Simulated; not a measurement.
**As started on a Ge site in diamond Ge, 128 atoms, charge −1**

All numbers come from an electronic-structure code (PAW, plane waves, no spin–orbit coupling) at the single k point (¼, ¼, ¼) without its symmetry partners. The atoms were relaxed with PBEsol in a fixed cell; other functionals are single points on those atoms unless said otherwise. The valence top and gap of the host come from its small cell on a dense mesh, with the band extrema sought between the mesh points, lined up by the mean potential, PBEsol gap 0.00 eV, r²SCAN gap 0.35 eV. The charge correction uses an assumed dielectric constant of 16.0.

Cell: a = 16.053 Å, b = 16.053 Å, c = 16.053 Å, α = 60.00°, β = 60.00°, γ = 60.00°.

Nearest atoms after relaxation, from the placed atom (for vacancies from the middle of the vacant sites): Ge at 2.50 Å, Ge at 2.50 Å, Ge at 2.50 Å, Ge at 2.52 Å.

Chemical potentials μ are those of reference phases of the elements at zero temperature by the same functional (the usual solids, diamond for C, grey Sn, and the molecules H2, N2, O2, F2, Cl2, Br2 and S8).

```csv
functional,E(defect) − E(host) − Σ nμ + q·E_VBM (eV),monopole (eV),alignment (eV),formation energy at E_F = VBM (eV),moment (μB),"wall time, shared host"
PBEsol,0.34,0.09,-0.06,0.37,0.0,15 s on NVIDIA GB200 (relaxation)
r²SCAN,0.85,0.09,-0.06,0.88,0.0,28 s on NVIDIA GB200
```

r²SCAN one-electron levels near the gap (the ten most localised at most), from the host's valence top, not corrected for the charge's images:

| level (eV) | spin | filling | atoms sharing it | element of the atom with most weight |
| --- | --- | --- | --- | --- |
| -0.19 | up | 1.00 | 126.5 | spread |
| -0.19 | up | 1.00 | 126.5 | spread |
| -0.19 | down | 1.00 | 126.5 | spread |
| -0.19 | down | 1.00 | 126.5 | spread |
| 0.33 | up | 1.00 | 95.0 | spread |
| 0.33 | down | 1.00 | 95.1 | spread |
| 0.59 | up | 0.00 | 103.9 | spread |
| 0.59 | down | 0.00 | 103.9 | spread |

The charge may sit partly in a band of the host, at the cell's one k point and not at the band edge; then the formation energy is too high and the charge correction doesn't apply as it stands.

One k point and a cell of this size can leave errors of several tenths of an eV in such numbers.
